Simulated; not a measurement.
## A sheet of SiTeS under strain

A free-standing layer, 3 atoms in a cell of 3.488 × 3.488 Å at 120° (1T type), 3.02 Å between its outer nuclei, built from a prototype, its stability not tested in these runs. The program: PBE+D3(BJ), PAW, 420 eV, 15×15×1 mesh. It is strained by x per cent equally along both axes, atoms relaxed; y is the tensile stress along x per length. The small cell can't ripple, as a free sheet would under compression.

| x (%) | y (N/m) | vacuum level over E_F (eV) |
| --- | --- | --- |
| -4.0 | -4.94 | 4.50 |
| -2.0 | -2.49 | 4.70 |
| 0.0 | 0.00 | 5.00 |
| 2.0 | ? | ? |
| 4.0 | 3.68 | 5.51 |
| 7.0 | 5.15 | 5.86 |

Task: Fit y = c1 x + c2 x² to the other rows, give the stiffness, and predict the missing row.

Result: Least squares on the rows shown. y = 1.073 x − 0.04685 x². The stiffness C11 + C12 is 100 c1 = 107 N/m, and the parabola would peak at x = 11 %, far outside the rows, so that is no strength. With a term in x³ added, the coefficient of x becomes 1.124, 5 % more, which shows how far this figure hangs on the form. At x = 2.0 the fit asked for gives 1.96 N/m. The run gave 2.04 N/m, so the fit is 0.08 N/m too low, within the rms miss on the fitted rows (0.12 N/m).

In the withheld run the vacuum level lies 5.28 eV over E_F.

Wall time of the runs with 3 atoms in the input, where recorded: PBE+D3(BJ) relaxation (5 runs), 60 s to 1.8 min each; PBE+D3(BJ) cell relaxation, 1.8 min. They ran on one thread (processor not recorded). This isn't a like-for-like benchmark. The program was a development build.
